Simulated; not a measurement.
A crystal relaxed with r2SCAN has space group P4/mmm (No. 123) and a = 4.241 Å, c = 5.906 Å.

```
atom  site       x       y       z
  Br    1a  0.0000  0.0000  0.0000
  Xx    1b  0.0000  0.0000  0.5000
   I    1d  0.5000  0.5000  0.5000
  Xx    1c  0.5000  0.5000  0.0000
```

With r2SCAN the valence top lies at R and the conduction bottom at M, 1.08 eV higher; the smallest vertical gap, at Γ, is 2.96 eV. A second conduction valley, at Γ, lies only 20 meV higher, so their order isn't settled. The HSE06 gap is indirect, 1.71 eV (R to Γ), below the direct gap of 3.48 eV at Γ. A second conduction valley, at M, lies only 19 meV higher, so their order isn't settled. PBE gives an indirect gap of 0.53 eV, from R to Γ; the least direct gap is 2.33 eV at Γ. Meshes: r2SCAN 6×6×4, HSE06 4×4×4, PBE 6×6×4. r2SCAN's ε∞ is 5.8 along x and y, 5.9 along z.

Q: Which element is Xx?
A. Au
B. Li
C. Ag
D. Cu

A: C. Xx is Ag: Ag₂IBr as one 4-atom ordering (P4/mmm) on the rocksalt lattice. Br has 6 Ag at 2.95–3.00 Å; Ag has 2 Br at 2.95 Å and 4 I at 3.00 Å; I has 6 Ag at 2.95–3.00 Å; Ag has 2 I at 2.95 Å and 4 Br at 3.00 Å.

All values are calculated for a non-magnetic cell, which may be hypothetical.

Spin-orbit coupling is left out, which matters wherever the heavy atoms make up the band edges.

The meshes of the hybrids are coarse, so their gaps aren't converged to the digits shown.

Cost: 7 timed runs behind this (inputs of 4 atoms) needed 13 s to 5.6 min of wall time each (median 48 s), on 2 threads of Arm Neoverse N1. Of these: PBE band structure, 13 s; r2SCAN single point, 17 s; PBE relaxation, 38 s; r2SCAN relaxation, 48 s; HSE06 single point, 2.9 min. This isn't a like-for-like benchmark. The hosts were shared, so the times are rough. The program was a development build.
